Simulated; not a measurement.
A relaxed cell of ScIn2Se2 is given with its symmetry left out. The cell was found from a structure generator's guess, not taken from experiment.

Method: DFT PBE, scalar-relativistic, plane waves, PAW. Cutoff 420 eV, Γ-centred mesh, Gaussian smearing, no spin polarisation.

```
Sc In Se
1.0
     3.80471    0.00000    0.00000
    -1.90235    3.29497    0.00000
     0.00000    0.00000   22.01717
Sc In Se
2 4 4
Cartesian
  0.0000 0.0000 0.0000
  0.0000 0.0000 11.0086
  1.9024 1.0983 18.0765
  0.0000 2.1966 3.9407
  0.0000 2.1966 7.0679
  1.9024 1.0983 14.9493
  1.9024 1.0983 9.4280
  0.0000 2.1966 12.5892
  0.0000 2.1966 20.4366
  1.9024 1.0983 1.5806
```

Energies over the elements count from the elements' standard structures at the same level, with no fitted energy shifts.

Q: What space group does it have?

A: P6_3/mmc (No. 194). Conventional cell: a = 3.805 Å, c = 22.017 Å. Sc has 6 Se at 2.71 Å; In has 1 In at 3.13 Å, 3 Se at 3.22 Å and 6 In at 3.80 Å; Se has 3 Sc at 2.71 Å and 3 In at 3.22 Å.

Q: How far does it lie from the elements in energy?

A: −0.87 eV/atom.

Q: Is it a metal?

A: Yes, bands cross the Fermi level on the 12×12×2 mesh, though with few states there, as in a semimetal.

Q: From what recipe could a structure generator have reached it?

A: One such recipe: species swapped into a database cell of CaGa2P2 (P6_3/mmc, No. 194). Other recipes can lead to the same cell.

The last run used a 12×12×2 mesh (in the run's order of axes) for its 10-atom cell and Gaussian smearing of 0.10 eV. The reference form of Se is held partly by dispersion forces, which this level lacks. A structure relaxed within its symmetry needn't be a true minimum. Another cell of the same search, in R-3m, lies 19 meV/atom lower, so this cell isn't the stable form at this level.

Wall times, where recorded: PBE single point (10 atoms), 21 s; PBE cell relaxation (3 runs, 5 to 10 atoms), 64 s to 3.1 min each. They ran on one thread of Intel Xeon 6975P-C (Granite Rapids). Launch command: `dft run input.yaml --threads 1 --pin off --max-ram 2560MiB --backend cpu --events-out ev --progress --plain --runs-dir out`. Each time covers all that its run computed. The hosts were shared, and the program was a development build.
